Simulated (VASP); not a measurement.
Here is a VASP 6.6.1 calculation.

The input INCAR:

```
PREC     = Accurate       # precision mode
ENCUT    = 520            # plane-wave cutoff, eV
EDIFF    = 1E-7           # SCF threshold, eV
ISMEAR   = 1              # smearing method
SIGMA    = 0.1            # smearing width, eV
LREAL    = False          # projectors in reciprocal space
LASPH    = True           # aspherical terms in the spheres
NELM     = 60             # most SCF steps
ALGO     = Normal         # electronic algorithm
ISIF     = 2              # what is computed and relaxed
LWAVE    = False          # write WAVECAR
LCHARG   = True           # write CHGCAR
GGA      = PE             # functional
LVHAR    = True         
KPAR     = 4
```

Contents of KPOINTS:

```
regular mesh
0
Gamma
  16 16 3
```

The input POSCAR:

```
Sc
1.0
    3.3185146300      0.0000000000      0.0000000000
   -1.6592573100      2.8739180000      0.0000000000
    0.0000000000      0.0000000000     30.9930999300
Sc
12
Direct
    0.0000000000      0.0000000000      0.0000000000
    0.3333330000      0.6666670000      0.0833333300
    0.0000000000      0.0000000000      0.1666666700
    0.3333330000      0.6666670000      0.2500000000
    0.6666670000      0.3333330000      0.3333333300
    0.0000000000      0.0000000000      0.4166666700
    0.6666670000      0.3333330000      0.5000000000
    0.0000000000      0.0000000000      0.5833333300
    0.3333330000      0.6666670000      0.6666666700
    0.6666670000      0.3333330000      0.7500000000
    0.3333330000      0.6666670000      0.8333333300
    0.6666670000      0.3333330000      0.9166666700
```

Potentials or basis: VASP PAW PBE potentials, release 64 (Sc_sv).

Launch:

```bash
$ cat potpaw_PBE.64/Sc_sv/POTCAR > POTCAR
$ mpirun -np 4 vasp_std > vasp.out
```

Problem. Estimate the pressure.

Solution. 0.0 GPa.

Problem. Estimate the largest force.

Solution. 0.107 eV/Å.

Stress tensor (GPa, compression positive):
```
-0.52  0.00  0.00
 0.00 -0.52  0.00
 0.00  0.00  0.94
```

Timing: the PBE single point behind this (12 atoms in its input) took 11 min of wall time on 4 MPI ranks of AMD EPYC 9R45 (Zen 5). The host was shared with other jobs, which can slow a run.
